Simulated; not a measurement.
TeF3: competing structures

Level of theory: DFT PBE, scalar-relativistic, plane waves, PAW. Settings: cutoff 420 eV, Γ-centred meshes spaced at most about 0.3 Å⁻¹, and about 0.25 Å⁻¹ or finer for metals (2π included), Gaussian smearing. No spin polarisation.

Energies over the elements count from the elements' standard structures at the same level (F₂ as a molecule), with no fitted energy shifts.

All energies are static (0 K, no zero-point motion). Only the structures computed here compete, so a lower one can exist. No dispersion correction is applied, so the spacing and binding between layers, chains or molecules are poorly described (P4/mmm), and this can change margins and order among such cells. Spin–orbit coupling, which can matter for Te, is left out. In Pm-3m, P4/mmm an odd number of electrons in the primitive cell allows no gap without spin; a larger cell or a magnetic state could open one. A magnetic state wasn't ruled out in cells without spin, among them Pm-3m, P4/mmm. The reference form of Te is held partly by dispersion forces, which this level lacks.

Invented guesses were relaxed alike, and ends that match in structure were merged. ΔE counts from the first row. Coordination counts F atoms around Te (those within 1.25 times the shortest such distance or 1.15 times the sum of covalent radii; the shortest distance is added where it is long for a bond). The ends were matched against large subsets of the Crystallography Open Database and the Materials Project, so a missing match doesn't prove that a structure is unreported.

| # | reached from | type and space group | atoms | Å³/atom | coordination | ΔE (meV/atom) | gap on mesh (eV) | in databases |
| --- | --- | --- | --- | --- | --- | --- | --- | --- |
| 1 | ReO3 type (Pm-3m) | ReO3, Pm-3m (No. 221) | 4 | 22.5 | Te 6 | 0 | 0.00 | no match |
| 2 | random cell | P4/mmm (No. 123) | 4 | 23.5 | Te 2 | 142 | 0.00 | no match |
| 3 | A15 type (Pm-3n) | Pm-3n (No. 223) | 8 | 12.0 | Te 12 from 2.6 Å | 423 | 0.00 | no match |

The lowest: Space group Pm-3m (No. 221), cubic, a = 4.480 Å. Around Te lie 6 F at 2.24 Å; around F lie 2 Te at 2.24 Å. Its energy over the elements is −1.59 eV/atom. Whether it is stable depends on the other phases of the system, which aren't compared here. An observed structure of this formula, if there is one, may be missing.

```yaml
crystal:
  lattice:
    - [4.47989, 0.00000, 0.00000]
    - [0.00000, 4.47989, 0.00000]
    - [0.00000, 0.00000, 4.47989]
  atoms:
    - { symbol: Te, position: [0.00000, 0.00000, 0.00000] }
    - { symbol: F, position: [0.50000, 0.00000, 0.00000] }
    - { symbol: F, position: [0.00000, 0.50000, 0.00000] }
    - { symbol: F, position: [0.00000, 0.00000, 0.50000] }
```

The second: Space group P4/mmm (No. 123), tetragonal, a = 3.619 Å, c = 7.187 Å. Te has 2 F at 1.97 Å and 4 F at 2.56 Å; F on a site of symmetry 4mm has 1 Te at 1.97 Å; F on a site of symmetry 4/mmm has 4 Te at 2.56 Å. Counting F atoms around Te, the first has Te 6 and the second has Te 2. Cells relaxed within their symmetry can be saddle points.

```xyz
4
Lattice="3.6194 0.0000 0.0000 0.0000 3.6194 0.0000 0.0000 0.0000 7.1872" Properties=species:S:1:pos:R:3 pbc="T T T"
Te    0.0000    0.0000    0.0000
F     0.0000    0.0000    1.9696
F     0.0000    0.0000    5.2176
F     1.8097    1.8097    0.0000
```

Some types were kept out of the candidates beforehand, so the set may lack a known form.
